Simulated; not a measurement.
Computed with DFT PBE, scalar-relativistic, plane waves, PAW. All cells share a 420 eV cutoff and Γ-centred k meshes spaced about 0.3 Å⁻¹ or finer (0.25 for metals, 2π included). No spin polarisation.

Relaxed forms of ZrH2Cl4:

Cell 1.

Space group I4/mmm (No. 139). a = 5.230 Å, b = 5.230 Å, c = 13.334 Å, α = 90.00°, β = 90.00°, γ = 90.00°
| atom | site | symmetry | x | y | z |
| --- | --- | --- | --- | --- | --- |
| Zr | 2a | 4/mmm | 0.0000 | 0.0000 | 0.0000 |
| H | 4e | 4mm | 0.0000 | 0.0000 | 0.4722 |
| Cl | 4e | 4mm | 0.0000 | 0.0000 | 0.1773 |
| Cl | 4c | mmm. | 0.0000 | 0.5000 | 0.0000 |

Cell 2.

Space group P2/c (No. 13). a = 9.367 Å, b = 8.271 Å, c = 6.355 Å, α = 90.00°, β = 99.58°, γ = 90.00°
```tsv
atom	site	symmetry	x	y	z
Zr	2e	2	0.0000	0.1496	0.2500
H	4g	1	0.5282	0.1320	0.7995
Cl	4g	1	0.8314	0.3311	0.0713
Cl	4g	1	0.8516	0.0962	0.5374
```

Cell 3.

Space group Immm (No. 71). a = 3.806 Å, b = 9.584 Å, c = 11.144 Å, α = 90.00°, β = 90.00°, γ = 90.00°
| atom | site | symmetry | x | y | z |
| --- | --- | --- | --- | --- | --- |
| Zr | 2a | mmm | 0.0000 | 0.0000 | 0.0000 |
| H | 4j | mm2 | 0.0000 | 0.5000 | 0.9663 |
| Cl | 4i | mm2 | 0.5000 | 0.5000 | 0.2867 |
| Cl | 4h | m2m | 0.5000 | 0.8201 | 0.0000 |

Their energies and Kohn–Sham gaps, in order of energy:

```json
{"row": "a", "ΔE (meV/atom)": "0", "gap on mesh (eV)": "3.77"}
{"row": "b", "ΔE (meV/atom)": "54", "gap on mesh (eV)": "2.12"}
{"row": "c", "ΔE (meV/atom)": "186", "gap on mesh (eV)": "1.93"}
```

**Question.** Which row belongs to which cell?

**Answer.** Row a is cell 2, row b is cell 3, row c is cell 1. Counting Cl or H atoms around Zr (for each partner element, those within 1.25 times its shortest distance or 1.15 times the sum of covalent radii, where it is the nearest in units of that sum or under 1.3): cell 1 (I4/mmm, 26.1 Å³/atom) has Zr 6 and H–H pairs as short as in free H₂ molecules (shortest 0.74 Å); cell 2 (P2/c, 34.7 Å³/atom) has Zr 6 and H–H pairs as short as in free H₂ molecules (shortest 0.75 Å); cell 3 (Immm, 29.0 Å³/atom) has Zr 6 and H–H pairs as short as in free H₂ molecules (shortest 0.75 Å).

Gaps are read on each cell's k mesh and can be smaller between its points; Kohn–Sham gaps at this level usually fall short of measured ones. No dispersion correction is applied, so the spacing and binding between layers, chains or molecules are poorly described (I4/mmm, P2/c, Immm), and this can change margins and order among such cells. With hydrogen, zero-point motion can shift such differences by 10 meV/atom or more. With atoms moved at random, cell 2 and cell 3 came back. Cell 1 had no clear such test and can be a saddle point.

Wall times, where recorded: PBE cell relaxation (3 runs, 7 to 14 atoms), 33 s to 11 min each on one thread; PBE phonon run, 11 min on 3 threads. They ran on Arm Neoverse V2. Launch command of the longest: `dft run input.yaml --threads 3 --pin off --max-ram 7680MiB --backend cpu --events-out ev --progress --plain --runs-dir out`. This isn't a like-for-like benchmark. The hosts were shared, so the times are rough. The program was a development build.
